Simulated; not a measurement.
## Eigenvalues along a path: ZrCu

```yaml
crystal:
  lattice:
    - [3.27060, 0.00000, 0.00000]
    - [0.00000, 3.27060, 0.00000]
    - [0.00000, 0.00000, 3.27060]
  atoms:
    - { symbol: Zr, position: [0.50000, 0.50000, 0.50000] }
    - { symbol: Cu, position: [0.00000, 0.00000, 0.00000] }
```

The cell comes from a relaxation on PAW files under the same functional, begun from a database entry that needn't be the ground state.

Computed with an electronic-structure code; functional PBE, with spin–orbit coupling. Settings: a Γ-centred 13×13×13 k mesh, Fermi–Dirac smearing of 0.05 eV, no spin polarisation. Methods: LAPW: all electrons, basis error target 0.5 meV/atom.

This run: spin-orbit coupling on.

Path points, in fractions of the reciprocal vectors: Γ (0.000, 0.000, 0.000), X (0.000, 0.500, 0.000), M (0.500, 0.500, 0.000), R (0.500, 0.500, 0.500). The distance column jumps between branches of the path. Levels in eV from the Fermi level; bands 33 to 56, counted from the lowest band of the run. The gap is zero, the pressure -0.01 GPa.

```
# k(1/Å) point b33 b34 b35 b36 b37 b38 b39 b40 b41 b42 b43 b44 b45 b46 b47 b48 b49 b50 b51 b52 b53 b54 b55 b56
0.000 Γ -7.17 -7.17 -4.06 -4.06 -4.06 -4.06 -3.02 -3.02 -3.02 -3.02 -2.86 -2.86 -0.08 -0.08 -0.08 -0.08 3.87 3.87 3.87 3.87 3.99 3.99 6.58 6.58
0.120 - -7.10 -7.10 -4.04 -4.04 -4.03 -4.03 -3.02 -3.02 -3.02 -3.02 -2.86 -2.86 -0.10 -0.10 -0.06 -0.06 3.64 3.64 3.71 3.71 3.92 3.92 6.50 6.50
0.240 - -6.88 -6.88 -3.98 -3.98 -3.96 -3.96 -3.03 -3.03 -3.01 -3.01 -2.86 -2.86 -0.14 -0.14 -0.03 -0.03 3.14 3.14 3.22 3.22 3.90 3.90 5.93 5.93
0.360 - -6.54 -6.54 -3.89 -3.89 -3.84 -3.84 -3.04 -3.04 -3.00 -3.00 -2.86 -2.86 -0.21 -0.21 -0.05 -0.05 2.57 2.57 2.66 2.66 3.88 3.88 5.30 5.30
0.480 - -6.09 -6.09 -3.77 -3.77 -3.72 -3.72 -3.05 -3.05 -2.99 -2.99 -2.85 -2.85 -0.30 -0.30 -0.21 -0.21 2.05 2.05 2.13 2.13 3.85 3.85 4.88 4.88
0.600 - -5.55 -5.55 -3.64 -3.64 -3.60 -3.60 -3.05 -3.05 -2.99 -2.99 -2.83 -2.83 -0.60 -0.60 -0.41 -0.41 1.61 1.61 1.69 1.69 3.83 3.83 4.82 4.82
0.720 - -4.95 -4.95 -3.53 -3.53 -3.53 -3.53 -3.06 -3.06 -2.98 -2.98 -2.81 -2.81 -1.15 -1.15 -0.50 -0.50 1.28 1.28 1.36 1.36 3.81 3.81 5.07 5.07
0.840 - -4.36 -4.36 -3.54 -3.54 -3.45 -3.45 -3.08 -3.08 -2.97 -2.97 -2.80 -2.80 -1.69 -1.69 -0.57 -0.57 1.08 1.08 1.15 1.15 3.79 3.79 5.42 5.42
0.961 X -3.99 -3.99 -3.64 -3.64 -3.42 -3.42 -3.09 -3.09 -2.97 -2.97 -2.79 -2.79 -1.93 -1.93 -0.60 -0.60 1.01 1.01 1.08 1.08 3.79 3.79 5.58 5.58
1.081 - -4.00 -4.00 -3.64 -3.64 -3.42 -3.42 -3.07 -3.07 -2.95 -2.95 -2.81 -2.81 -1.96 -1.96 -0.52 -0.52 1.04 1.04 1.13 1.13 3.74 3.74 5.57 5.57
1.201 - -4.03 -4.03 -3.67 -3.67 -3.38 -3.38 -3.09 -3.09 -2.91 -2.91 -2.72 -2.72 -2.01 -2.01 -0.31 -0.31 1.06 1.06 1.29 1.29 3.59 3.59 5.55 5.55
1.321 - -4.12 -4.12 -3.74 -3.74 -3.29 -3.29 -3.14 -3.14 -2.99 -2.99 -2.36 -2.36 -2.07 -2.07 0.00 0.00 1.05 1.05 1.55 1.55 3.40 3.40 5.50 5.50
1.441 - -4.27 -4.27 -3.83 -3.83 -3.26 -3.26 -3.16 -3.16 -3.02 -3.02 -2.14 -2.14 -1.82 -1.82 0.37 0.37 1.00 1.00 1.86 1.86 3.19 3.19 5.41 5.41
1.561 - -4.44 -4.44 -3.91 -3.91 -3.32 -3.32 -3.22 -3.22 -2.86 -2.86 -2.15 -2.15 -1.22 -1.22 0.70 0.70 0.90 0.90 2.18 2.18 3.01 3.01 5.28 5.28
1.681 - -4.59 -4.59 -3.97 -3.97 -3.38 -3.38 -3.28 -3.28 -2.69 -2.69 -2.13 -2.13 -0.58 -0.58 0.75 0.75 0.92 0.92 2.47 2.47 2.87 2.87 5.17 5.17
1.801 - -4.69 -4.69 -4.01 -4.01 -3.43 -3.43 -3.33 -3.33 -2.58 -2.58 -2.07 -2.07 0.02 0.02 0.63 0.63 0.87 0.87 2.67 2.67 2.78 2.78 5.11 5.11
1.921 M -4.72 -4.72 -4.03 -4.03 -3.44 -3.44 -3.35 -3.35 -2.55 -2.55 -2.04 -2.04 0.48 0.48 0.52 0.52 0.66 0.66 2.73 2.73 2.77 2.77 5.11 5.11
2.091 - -4.66 -4.66 -4.00 -4.00 -3.42 -3.42 -3.31 -3.31 -2.61 -2.61 -2.12 -2.12 -0.15 -0.15 0.57 0.57 0.99 0.99 2.63 2.63 2.78 2.78 5.12 5.12
2.261 - -4.56 -4.56 -3.91 -3.91 -3.35 -3.35 -3.22 -3.22 -2.78 -2.78 -2.41 -2.41 -0.66 -0.66 0.50 0.50 1.05 1.05 2.37 2.37 2.88 2.88 5.19 5.19
2.431 - -4.71 -4.71 -3.77 -3.77 -3.26 -3.26 -3.15 -3.15 -2.99 -2.99 -2.80 -2.80 -0.70 -0.70 0.38 0.38 0.90 0.90 2.15 2.15 3.03 3.03 5.40 5.40
2.600 - -5.27 -5.27 -3.71 -3.71 -3.37 -3.37 -3.16 -3.16 -3.05 -3.05 -2.88 -2.88 -0.39 -0.39 0.23 0.23 0.88 0.88 2.11 2.11 3.23 3.23 5.73 5.73
2.770 - -5.99 -5.99 -3.77 -3.77 -3.63 -3.63 -3.10 -3.10 -3.04 -3.04 -2.85 -2.85 -0.18 -0.18 0.10 0.10 1.43 1.43 2.36 2.36 3.46 3.46 6.12 6.12
2.940 - -6.61 -6.61 -3.90 -3.90 -3.86 -3.86 -3.05 -3.05 -3.01 -3.01 -2.85 -2.85 -0.12 -0.12 0.00 0.00 2.44 2.44 2.89 2.89 3.69 3.69 6.48 6.48
3.110 - -7.03 -7.03 -4.02 -4.02 -4.01 -4.01 -3.03 -3.03 -3.01 -3.01 -2.86 -2.86 -0.09 -0.09 -0.06 -0.06 3.44 3.44 3.56 3.56 3.86 3.86 6.66 6.66
3.280 Γ -7.17 -7.17 -4.06 -4.06 -4.06 -4.06 -3.02 -3.02 -3.02 -3.02 -2.86 -2.86 -0.08 -0.08 -0.08 -0.08 3.87 3.87 3.87 3.87 3.99 3.99 6.58 6.58
3.488 - -6.95 -6.95 -3.99 -3.99 -3.99 -3.99 -3.03 -3.03 -3.01 -3.01 -2.86 -2.86 -0.07 -0.07 -0.07 -0.07 3.20 3.20 3.59 3.59 3.65 3.65 6.87 6.87
3.695 - -6.35 -6.35 -3.80 -3.80 -3.80 -3.80 -3.07 -3.07 -3.04 -3.04 -2.85 -2.85 -0.01 -0.01 -0.01 -0.01 2.06 2.06 2.90 2.90 2.91 2.91 7.38 7.38
3.903 - -5.47 -5.47 -3.57 -3.57 -3.55 -3.55 -3.14 -3.14 -3.12 -3.12 -2.94 -2.94 0.11 0.11 0.12 0.12 1.41 1.41 2.09 2.09 2.11 2.11 7.87 7.87
4.111 - -4.48 -4.48 -3.42 -3.42 -3.39 -3.39 -3.20 -3.20 -3.17 -3.17 -3.13 -3.13 0.00 0.00 0.01 0.01 1.59 1.59 1.76 1.76 1.79 1.79 7.66 7.66
4.319 - -3.62 -3.62 -3.53 -3.53 -3.37 -3.37 -3.27 -3.27 -3.08 -3.08 -3.04 -3.04 -0.65 -0.65 -0.62 -0.62 2.29 2.29 2.36 2.36 2.59 2.59 6.43 6.43
4.527 - -3.59 -3.59 -3.37 -3.37 -3.30 -3.30 -2.94 -2.94 -2.94 -2.94 -2.86 -2.86 -1.38 -1.38 -1.35 -1.35 3.30 3.30 3.38 3.38 4.01 4.01 4.78 4.78
4.735 - -3.44 -3.44 -3.36 -3.36 -3.26 -3.26 -2.75 -2.75 -2.73 -2.73 -2.50 -2.50 -1.99 -1.99 -1.97 -1.97 3.12 3.12 4.47 4.47 4.53 4.53 5.96 5.96
4.943 R -3.35 -3.35 -3.35 -3.35 -3.22 -3.22 -2.52 -2.52 -2.52 -2.52 -2.37 -2.37 -2.35 -2.35 -2.35 -2.35 2.55 2.55 5.25 5.25 5.25 5.25 6.72 6.72
5.113 - -3.41 -3.41 -3.36 -3.36 -3.25 -3.25 -2.77 -2.77 -2.69 -2.69 -2.31 -2.31 -2.20 -2.20 -2.03 -2.03 2.94 2.94 4.52 4.52 4.88 4.88 6.59 6.59
5.283 - -3.54 -3.54 -3.44 -3.44 -3.30 -3.30 -3.01 -3.01 -2.91 -2.91 -2.26 -2.26 -1.86 -1.86 -1.57 -1.57 3.40 3.40 3.94 3.94 3.96 3.96 5.90 5.90
5.453 - -3.72 -3.72 -3.54 -3.54 -3.33 -3.33 -3.17 -3.17 -3.02 -3.02 -2.22 -2.22 -1.56 -1.56 -1.04 -1.04 2.35 2.35 3.01 3.01 4.88 4.88 5.45 5.45
5.622 - -3.88 -3.88 -3.60 -3.60 -3.37 -3.37 -3.22 -3.22 -3.06 -3.06 -2.18 -2.18 -1.60 -1.60 -0.47 -0.47 1.40 1.40 2.63 2.63 3.88 3.88 5.92 5.92
5.792 - -3.97 -3.97 -3.62 -3.62 -3.40 -3.40 -3.20 -3.20 -3.04 -3.04 -2.15 -2.15 -2.00 -2.00 0.08 0.08 0.60 0.60 2.83 2.83 2.90 2.90 5.72 5.72
5.962 - -4.00 -4.00 -3.63 -3.63 -3.41 -3.41 -3.13 -3.13 -2.96 -2.96 -2.53 -2.53 -2.05 -2.05 -0.03 -0.03 0.58 0.58 1.97 1.97 3.33 3.33 5.60 5.60
6.132 - -4.00 -4.00 -3.64 -3.64 -3.42 -3.42 -3.08 -3.08 -2.92 -2.92 -2.82 -2.82 -1.97 -1.97 -0.45 -0.45 0.92 0.92 1.31 1.31 3.68 3.68 5.57 5.57
6.302 X -3.99 -3.99 -3.64 -3.64 -3.42 -3.42 -3.09 -3.09 -2.97 -2.97 -2.79 -2.79 -1.93 -1.93 -0.60 -0.60 1.01 1.01 1.08 1.08 3.79 3.79 5.58 5.58
7.660 R -3.35 -3.35 -3.35 -3.35 -3.22 -3.22 -2.52 -2.52 -2.52 -2.52 -2.37 -2.37 -2.35 -2.35 -2.35 -2.35 2.55 2.55 5.25 5.25 5.25 5.25 6.72 6.72
7.780 - -3.37 -3.37 -3.37 -3.37 -3.23 -3.23 -2.77 -2.77 -2.53 -2.53 -2.28 -2.28 -2.27 -2.27 -2.21 -2.21 2.75 2.75 4.69 4.69 5.24 5.24 6.67 6.67
7.900 - -3.42 -3.42 -3.41 -3.41 -3.27 -3.27 -3.14 -3.14 -2.53 -2.53 -2.12 -2.12 -2.04 -2.04 -2.03 -2.03 3.29 3.29 3.72 3.72 5.23 5.23 6.27 6.27
8.020 - -3.61 -3.61 -3.50 -3.50 -3.39 -3.39 -3.31 -3.31 -2.53 -2.53 -2.06 -2.06 -1.69 -1.69 -1.68 -1.68 2.76 2.76 4.09 4.09 5.20 5.20 5.68 5.68
8.140 - -3.97 -3.97 -3.62 -3.62 -3.43 -3.43 -3.34 -3.34 -2.54 -2.54 -2.04 -2.04 -1.26 -1.26 -1.23 -1.23 1.93 1.93 4.99 4.99 5.05 5.05 5.15 5.15
8.260 - -4.29 -4.29 -3.76 -3.76 -3.44 -3.44 -3.35 -3.35 -2.54 -2.54 -2.03 -2.03 -0.74 -0.74 -0.69 -0.69 1.29 1.29 4.28 4.28 4.41 4.41 5.15 5.15
8.381 - -4.53 -4.53 -3.89 -3.89 -3.44 -3.44 -3.35 -3.35 -2.55 -2.55 -2.04 -2.04 -0.20 -0.20 -0.12 -0.12 0.83 0.83 3.58 3.58 3.68 3.68 5.13 5.13
8.501 - -4.67 -4.67 -3.99 -3.99 -3.44 -3.44 -3.35 -3.35 -2.55 -2.55 -2.04 -2.04 0.29 0.29 0.41 0.41 0.57 0.57 3.00 3.00 3.05 3.05 5.11 5.11
8.621 M -4.72 -4.72 -4.03 -4.03 -3.44 -3.44 -3.35 -3.35 -2.55 -2.55 -2.04 -2.04 0.48 0.48 0.52 0.52 0.66 0.66 2.73 2.73 2.77 2.77 5.11 5.11
```

The run behind this (2 atoms in its input) took 5.5 min of wall time on one thread of Arm Neoverse V1, with a peak memory of 0.78 GiB. Command: `dft run input.yaml --threads 1 --pin off --max-ram 2048MiB --backend cpu --events-out ev --progress --plain --runs-dir out`. The host was shared, so the time is rough. The program was a development build.
